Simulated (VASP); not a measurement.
## VASP 6.6.1 run: TlBr

INCAR

```
ISMEAR = -1
LASPH = .TRUE.
GGA = CA
EDIFFG = -5E-3
EDIFF = 1E-7
SIGMA = 0.02
PSTRESS = 500
LWAVE = .FALSE.
IBRION = 2
LREAL = .FALSE.
NBANDS = 17
LCHARG = .FALSE.
NELM = 120
NSW = 40
PREC = Accurate
ENCUT = 600
ISIF = 3
```

KPOINTS

```
KPOINTS created by Atomic Simulation Environment
0
Gamma
6 6 6
0 0 0
```

POSCAR

```
Tl Br
 1.0000000000000000
     0.0000000000000000    3.7511497329783325    3.7511497329783325
     3.7511497329783325   -0.0000000000000000    3.7511497329783325
     3.7511497329783325    3.7511497329783325   -0.0000000000000000
 Tl  Br
   1   1
Cartesian
 -0.0000000000000000 -0.0000000000000000  0.0000000000000000
  1.8755748664891663  1.8755748664891663  1.8755748664891663
```

The recommended LDA PAW datasets give the neutral cell 20 valence electrons.

Command

```
mpirun -np 1 vasp_std
```

OSZICAR

```
N       E                     dE             d eps       ncg     rms          rms(c)
DAV:   1     0.103899024493E+03    0.10390E+03   -0.95289E+03   552   0.107E+03
DAV:   2    -0.814634828066E+00   -0.10471E+03   -0.10118E+03   693   0.218E+02
DAV:   3    -0.637737526954E+01   -0.55627E+01   -0.55492E+01   596   0.426E+01
DAV:   4    -0.642999827414E+01   -0.52623E-01   -0.52615E-01   705   0.478E+00
DAV:   5    -0.643055528329E+01   -0.55701E-03   -0.55700E-03   628   0.484E-01    0.277E+00
DAV:   6    -0.613106669137E+01    0.29949E+00   -0.56140E-01   559   0.306E+00    0.151E+00
DAV:   7    -0.609851124017E+01    0.32555E-01   -0.15072E-01   595   0.141E+00    0.785E-01
DAV:   8    -0.609791725931E+01    0.59398E-03   -0.20611E-02   584   0.799E-01    0.181E-01
DAV:   9    -0.609744430012E+01    0.47296E-03   -0.34127E-03   587   0.259E-01    0.910E-02
DAV:  10    -0.609788099720E+01   -0.43670E-03   -0.51545E-04   558   0.113E-01    0.382E-02
DAV:  11    -0.609787861554E+01    0.23817E-05   -0.70603E-05   685   0.465E-02    0.163E-02
DAV:  12    -0.609788981931E+01   -0.11204E-04   -0.15769E-05   570   0.225E-02    0.408E-03
DAV:  13    -0.609789094932E+01   -0.11300E-05   -0.99157E-07   638   0.486E-03    0.150E-03
DAV:  14    -0.609789097691E+01   -0.27587E-07   -0.65029E-08   460   0.111E-03
   1 F= 0.26846586E+02 E0= 0.26846586E+02  d E =0.268466E+02
```

Standard output (part)

```
POSCAR found type information on POSCAR TlBr
 POSCAR found :  2 types and       2 ions
 LDA part: xc-table for (Slater(with rela. corr.)+CA(PZ))
 , standard interpolation
 POSCAR, INCAR and KPOINTS ok, starting setup
 WAVECAR not read
 entering main loop
 curvature:   0.00 expect dE= 0.000E+00 dE for cont linesearch  0.000E+00
 search vector abs. value=  0.838E+02
 bond charge predicted
|     EEEEEEE  RRRRRR   RRRRRR   OOOOOOO  RRRRRR      ###     ###     ###     |
|     E        R     R  R     R  O     O  R     R     ###     ###     ###     |
|     E        R     R  R     R  O     O  R     R     ###     ###     ###     |
|     EEEEE    RRRRRR   RRRRRR   O     O  RRRRRR       #       #       #      |
|     E        R    R   R    R   O     O  R    R      ###     ###     ###     |
|     EEEEEEE  R     R  R     R  OOOOOOO  R     R     ###     ###     ###     |
|     Orbital orthonormalization failed in the inversion of matrix            |
|     LAPACK: Routine ZPOTRF failed! kpoint: 1 spin: 1                        |
|     Possible solutions for this issue are:                                  |
|     - Please check whether the atoms are too close to each other.           |
|     - Decreasing POTIM might help during relaxations or MDs.                |
|     - Deleting CHGCAR or WAVECAR if incompatible with the structure.        |
|     - Try calculating without symmetrizing (ISYM = 0 or ISYM = -1).         |
...
```

VASP stopped with an error.

The run took about 14 s on one core of a shared host (Intel Xeon 6975P-C) and held 0.22 GiB at most.
